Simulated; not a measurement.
**What a change of settings does to a run on TiSb**

The structure comes from a relaxation in the same program, started in the zincblende type. Whether it is a known phase or the ground state wasn't checked. The listed cell was then made from it by scaling, straining or moving an atom.

First run: DFT, r2SCAN, all-electron LAPW, scalar-relativistic.

Command: `dft run input.yaml --threads 1 --pin off --max-ram 2048MiB --backend cpu --events-out ev --progress --plain --runs-dir out` The run took about 19 s on 1 thread of a shared machine.

```yaml
crystal:
  lattice:
    - [0.0, 3.0891737277, 3.0891737277]
    - [3.0891737277, 0.0, 3.0891737277]
    - [3.0891737277, 3.0891737277, 0.0]
  atoms:
    - { symbol: Ti, position: [0.0, 0.0, 0.0] }
    - { symbol: Sb, position: [0.25, 0.25, 0.25] }
kpoints:
  mp_grid: { grid: [9, 9, 9] }
scf:
  occupations: { method: fermi_dirac, width: 0.05 }
hamiltonian:
  xc: r2scan
  pseudopotentials: { kind: all_electron, lapw: { basis_error: 0.0005 } }
output:
  forces: true
  stress: true
  eigenvalues: true
```

Result: converged; pressure 1.80 GPa; 10 SCF iterations.

Spin polarisation is left out, and whether a magnetic state lies lower isn't shown here.

No spin–orbit coupling, which matters for the heavy atoms here.

A second input differs as follows:

```diff
@@ -11,4 +11,5 @@
 scf:
   occupations: { method: fermi_dirac, width: 0.05 }
+  max_iter: 60
 hamiltonian:
   xc: r2scan
@@ -18,3 +19,5 @@
   stress: true
   eigenvalues: true
+magnetization:
+  spin_polarized: many
```

Task: What is wrong with it, and what does the program do?

Result: The fault is a value of the wrong type. The run refused before any iteration. The log ends:
```
Error: YAML parse error: error: line 22 column 19: invalid boolean (strict mode expects true/false)
  --> <input>:22:19
   |
20 |   eigenvalues: true
21 | magnetization:
22 |   spin_polarized: many
   |                   ^ invalid boolean (strict mode expects true/false)
```
